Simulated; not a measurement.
YP (zincblende): gap against strain (uniaxial along z, other directions held)

YP in the zincblende structure, relaxed with r2SCAN, then strained (uniaxial along z, other directions held; changes of length per length, axes as in the cell below) with the atoms relaxed again within the symmetry that is left. It is cubic, F-43m (No. 216); conventional cell a = 6.290 Å, 31.10 Å³ an atom. Y has 4 P at 2.72 Å; P has 4 Y at 2.72 Å. Values at 0 K without nuclear motion; spin polarisation is off, and the phase may be a hypothetical one.

```yaml
crystal:
  lattice:
    - [0.00000, 3.14490, 3.14490]
    - [3.14490, 0.00000, 3.14490]
    - [3.14490, 3.14490, 0.00000]
  atoms:
    - { symbol: Y, position: [0.00000, 0.00000, 0.00000] }
    - { symbol: P, position: [0.25000, 0.25000, 0.25000] }
```

Gaps are the least over each mesh (PBE 8×8×8, r2SCAN 8×8×8, HSE06 6×6×6 when unstrained) and the special points, which keep their unstrained names; stress is the change from the unstrained cell, compression positive.

```csv
strain (%),"gap, PBE (eV)","gap, r2SCAN (eV)","gap, HSE06 (eV)","edges, HSE06","stress along the strain, r2SCAN (GPa)","energy rise, r2SCAN (meV/atom)"
-5.56,1.423,1.718,2.134,X,+3.53,19.0
-4.0,1.485,1.781,2.203,X,+2.57,9.8
-2.45,1.547,1.843,2.270,X,+1.58,3.7
0.0,1.642,1.939,2.373,X,0.00,0.0
```

The meshes of the hybrids are coarse, so their gaps aren't converged to the digits shown.

Wall-clock times with 2 atoms in the input: PBE single point (4 runs), 1.1 to 3.1 s each; r2SCAN single point (4 runs), 2.1 to 7 s each; HSE06 single point (4 runs), 43 s to 1.7 min each. They ran on 4 threads of Intel Xeon 6975P-C (Granite Rapids) or Intel Xeon at 2.5 GHz (Skylake/Cascade Lake), where recorded. The times give a sense of scale, and aren't a controlled comparison. Some hosts were shared, so the times are rough. The program was a development build.
